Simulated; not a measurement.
Strain and the gap of MgSe (wurtzite)

MgSe (wurtzite), relaxed with r2SCAN in a PAW code. The symmetry is P6_3mc (No. 186, hexagonal); conventional cell a = 4.223 Å, c = 6.812 Å, 26.30 Å³ an atom. Mg is surrounded by 4 Se at 2.57–2.58 Å; Se is surrounded by 4 Mg at 2.57–2.58 Å.

The axes x, y and z are those of this cell:
```yaml
crystal:
  lattice:
    - [4.22281, 0.00000, 0.00000]
    - [-2.11140, 3.65706, 0.00000]
    - [0.00000, 0.00000, 6.81216]
  atoms:
    - { symbol: Mg, position: [0.33333, 0.66667, 0.99809] }
    - { symbol: Mg, position: [0.66667, 0.33333, 0.49809] }
    - { symbol: Se, position: [0.33333, 0.66667, 0.37691] }
    - { symbol: Se, position: [0.66667, 0.33333, 0.87691] }
```

Unstrained: PBE gives a direct gap of 2.660 eV at Γ. The r2SCAN gap is direct at Γ: 3.352 eV. HSE06 gives a direct gap of 3.635 eV at Γ. Meshes: PBE 12×12×4, r2SCAN 12×12×4, HSE06 6×6×4. Strains are changes of length per length, and xy shears are angles. After each strain the atoms were relaxed again with r2SCAN within the symmetry that the strain leaves, so tilts or polar shifts that break it weren't tested; points keep the names that they have in the unstrained zone. All values are calculated for a non-magnetic cell, which may be hypothetical.

Changes of the least gap in eV (an overlap counts as a negative gap):
```tsv
strain	volume change (%)	space group	PBE	r2SCAN	HSE06	energy rise, r2SCAN (meV/atom)
epitaxial +2.0 % in the xy plane, free normal strain -1.86 %	+2.1	P6_3mc	-0.231	-0.243	-0.246	5.4
isotropic +4.0 % on every length	+12.5	P6_3mc	-0.484	-0.523	-0.532	52.1
epitaxial -2.5 % in the xy plane, free normal strain +2.19 %	-2.9	P6_3mc	+0.052	+0.054	+0.058	9.0
xy shear, engineering strain (angle) +2.0 %	0.0	P2_1	-0.001	-0.002	–	0.6
```

Epitaxial +2.0 % in the xy plane, free normal strain -1.86 %. HSE06: the gap goes from 3.635 to 3.389 eV (-0.246 eV). Stress change with r2SCAN, compression positive: xx -1.60, yy -1.60, zz +0.02 GPa.

Isotropic +4.0 % on every length. HSE06: the gap goes from 3.635 to 3.103 eV (-0.532 eV). Stress change with r2SCAN, compression positive: xx -4.63, yy -4.63, zz -4.52 GPa. For HSE06, dE_g/d ln V = -4.5 eV over this step.

Epitaxial -2.5 % in the xy plane, free normal strain +2.19 %. HSE06: the gap goes from 3.635 to 3.693 eV (+0.058 eV). Stress change with r2SCAN, compression positive: xx +2.26, yy +2.26, zz 0.00 GPa.

Xy shear, engineering strain (angle) +2.0 %. r2SCAN: the gap goes from 3.352 to 3.350 eV (-0.002 eV). Stress change with r2SCAN, compression positive: xx -0.01, yy +0.01, zz -0.01, xy -0.34 GPa.

Spin-orbit coupling is left out.

The meshes of the hybrids are coarse, so their gaps aren't converged to the digits shown.

Wall-clock times with 4 atoms in the input: PBE single point (5 runs), 15 to 52 s each; r2SCAN single point (5 runs), 33 s to 1.9 min each; HSE06 single point (4 runs), 5.8 to 11 min each. They ran on 2 threads (processor not recorded). Each time covers all that its run computed. The program was a development build.
